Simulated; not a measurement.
Phonon dispersion of Al2InAs3

Computed with an electronic-structure code, DFT PBE, scalar-relativistic, plane waves, PAW. Cutoff 420 eV, 6×6×4 k-points (Γ-centred), fixed occupations. No spin polarisation. Phonons by linear response, acoustic sum rule imposed.

Equilibrium structure at this level:
```yaml
crystal:
  lattice:
    - [4.15523, 0.00000, 0.00000]
    - [-2.07761, 3.59853, 0.00000]
    - [0.00000, 0.00000, 10.18977]
  atoms:
    - { symbol: Al, position: [0.00000, 0.00000, 0.00678] }
    - { symbol: Al, position: [0.66667, 0.33333, 0.32719] }
    - { symbol: In, position: [0.33333, 0.66667, 0.66495] }
    - { symbol: As, position: [0.00000, 0.00000, 0.76488] }
    - { symbol: As, position: [0.33333, 0.66667, 0.40300] }
    - { symbol: As, position: [0.66667, 0.33333, 0.08320] }
```

It was reached by relaxing an invented guess, and it needn't be the stable form of this composition. The q mesh is coarse, so values between its points are rough.

Force constants from linear response on a 2×2×1 q mesh.

Path: Γ–M–K–Γ–A–L–H–A | L–M | H–K. Only the points of the 2×2×1 mesh were computed; the rest is interpolation, which is rough on so few points. On the mesh no mode is imaginary. Distance along the path (Å⁻¹), then the branches (cm⁻¹, negative for imaginary):
```
0.000  0 0 0 48 48 66 66 144 169 216 220 225 314 314 323 341 346 354
0.218  20 21 51 53 71 73 87 143 167 214 220 226 311 316 320 336 345 352
0.436  34 46 66 75 83 109 119 151 171 209 221 228 304 312 314 326 338 350
0.655  41 60 80 81 93 112 148 175 187 205 222 226 296 304 306 315 332 350
0.873  43 62 87 87 96 108 160 185 196 203 223 225 293 300 302 310 331 351
0.999  48 60 82 98 99 111 160 184 194 202 223 226 292 299 304 310 329 348
1.125  54 59 79 103 116 123 161 182 190 200 222 228 292 298 308 312 325 341
1.251  53 66 75 107 131 135 165 179 184 198 221 229 292 296 312 313 324 332
1.377  52 71 71 108 138 139 169 177 181 197 221 230 293 294 312 315 325 325
1.629  53 61 78 106 119 125 154 176 183 200 223 228 293 302 310 316 330 334
1.881  41 53 76 82 95 109 125 157 172 208 223 227 300 309 315 326 337 343
2.133  21 30 54 56 74 79 91 143 167 213 220 227 310 316 319 335 344 351
2.385  0 0 0 48 48 66 66 144 169 216 220 225 314 314 323 341 346 354
2.424  4 4 11 48 48 66 66 143 170 220 220 221 314 314 323 323 352 366
2.501  12 12 32 45 45 67 67 130 179 219 220 220 314 314 323 323 352 366
2.578  20 20 40 40 53 68 68 115 189 216 220 220 314 314 323 323 352 366
2.655  26 26 35 35 69 69 72 99 195 213 220 220 314 314 323 323 352 366
2.803  29 33 36 41 70 75 78 96 195 210 220 221 313 315 322 324 352 363
3.021  34 46 53 55 79 99 110 119 188 204 220 227 308 315 317 326 344 354
3.239  39 49 63 72 89 117 150 155 183 202 222 228 300 308 308 322 332 352
3.457  43 46 79 85 95 117 170 177 186 206 223 226 294 301 301 313 330 351
3.630  43 46 82 89 97 115 175 176 189 207 223 226 293 299 301 312 329 351
3.756  45 54 82 102 103 118 173 176 187 205 222 227 292 299 304 312 327 346
3.881  49 64 81 103 120 128 170 178 184 202 221 229 292 298 309 313 324 337
4.008  53 71 78 102 132 136 169 180 182 198 220 231 293 295 311 314 324 328
4.197  52 67 79 103 128 133 168 178 182 199 221 230 292 298 311 313 327 329
4.449  45 54 68 98 109 116 154 160 182 201 224 227 296 305 312 317 336 339
4.701  37 49 52 64 84 104 118 126 187 203 221 227 306 314 316 325 346 348
4.953  29 34 37 43 71 76 79 97 195 210 220 222 313 315 322 325 351 362
5.079  43 45 82 87 96 115 175 176 189 208 223 225 293 300 300 312 330 351
5.156  43 48 82 87 96 115 169 181 189 207 223 225 293 300 300 312 330 351
5.233  43 55 81 87 96 114 164 185 191 206 223 225 293 300 301 311 330 351
5.310  43 60 84 87 96 110 161 185 194 204 223 225 293 300 301 310 330 351
5.387  43 62 87 87 96 108 160 185 196 203 223 225 293 300 302 310 331 351
5.425  53 73 76 102 134 136 169 180 182 198 220 231 293 294 311 315 325 326
5.503  53 73 75 104 136 137 169 180 181 198 220 231 293 294 311 315 325 326
5.580  52 72 72 106 137 138 169 178 181 197 221 230 293 294 312 315 325 326
5.657  52 71 71 108 138 139 169 177 181 197 221 230 293 294 312 315 325 325
```

The PBE phonon run behind this took 7.8 min on 4 threads of Arm Neoverse V1, with a peak memory of 3.6 GiB. Command: `dft run input.yaml --threads 4 --pin off --max-ram 8192MiB --backend cpu --events-out ev --progress --plain --runs-dir out`. The host was shared, and the program was a development build.
